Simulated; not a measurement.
Trial structures of K2WF: starts and ends

These are results of DFT PBE, scalar-relativistic, plane waves, PAW, not measurements. All cells share a 420 eV cutoff and Γ-centred k meshes spaced at most about 0.3 Å⁻¹ (about 0.25 or finer for metals, 2π included). Collinear spin in cells that started with moments and kept them past the coarse steps, no spin elsewhere.

Each guess was relaxed in cell and atoms at zero pressure, within the symmetry of its start. These are static total energies at zero pressure. Coordination counts K or W atoms around F (for each partner element, those within 1.25 times its shortest distance or 1.15 times the sum of covalent radii, where it is the nearest in units of that sum or under 1.3; the shortest distance is added where it exceeds 1.18 times the sum of covalent radii).

```
guess     made from  start group  V start (Å³/atom)  end group  V end (Å³/atom)  coordination at the end  gap on mesh (eV)  largest moment (μB)  E over the lowest end (meV/atom)
    1  CaPbSe2 type       P4/mmm               25.5          ?                ?                        ?                 ?                    ?                                 ?
    2   random cell         Cmmm               24.5       Cmmm             21.6                      F 2                 0                  0.3                               336
    3   NaNiO2 type     P6_3/mmc               21.7   P6_3/mmc             19.9                      F 6                 0                  0.3                                 0
    4   RbAgO2 type         Pmmm               23.2       Pmmm             21.3                      F 4                 0                    -                               155
```

Guess 1 as it starts:

```
K W F
1.0
     4.15734    0.00000    0.00000
     0.00000    4.15734    0.00000
     0.00000    0.00000    5.89844
K W F
2 1 1
Direct
  0.00000 0.00000 0.00000
  0.50000 0.50000 0.50000
  0.50000 0.50000 0.00000
  0.00000 0.00000 0.50000
```

Question: Fill in the missing row: what does this guess relax into, and where does it rank?

Answer: It ends in space group P4/mmm (No. 123), with a = 4.706 Å, c = 6.787 Å, 37.6 Å³/atom and a gap of 0.12 eV, with moments up to 3.9 μB. It lies 0.89 eV/atom over the lowest end, above guess 2 and so the highest of the set. Counting K or W atoms around F, this end has F 6 from 3.3 Å and the lowest (guess 3) has F 6.

```
K W F
1.0
     4.70605    0.00000    0.00000
     0.00000    4.70605    0.00000
     0.00000    0.00000    6.78663
K W F
2 1 1
Cartesian
  0.0000 0.0000 0.0000
  2.3530 2.3530 3.3933
  2.3530 2.3530 0.0000
  0.0000 0.0000 3.3933
```

Formation energies are uncorrected and refer to the elements' standard structures at the same level (F₂ as a molecule).

Question: Is the lowest end bound against the elements?

Answer: Yes: its formation energy is −0.28 eV/atom. Whether it is stable depends on the other phases of the system, which aren't compared here.

These runs have no spin–orbit coupling, which can matter for W. Kohn–Sham gaps at this level usually fall short of measured ones. In Pmmm an odd number of electrons in the primitive cell allows no gap without spin; a larger cell or a magnetic state could open one. A magnetic state wasn't ruled out in cells without spin, among them Pmmm. Another magnetic order may lie lower. Cells relaxed within their symmetry can be saddle points. A lower structure may well exist outside this small set. Some candidate types were left out of the draw beforehand, so a known form may be missing.

Run times: 4 of the runs behind this (PBE cell relaxation; inputs of 4 to 8 atoms) took 74 s to 5.7 min of wall time each, on one thread of AMD EPYC 7R32 (Zen 2). Launch command: `dft run input.yaml --threads 1 --pin off --max-ram 2560MiB --backend cpu --events-out ev --progress --plain --runs-dir out`. The hosts were shared, and the program was a development build.
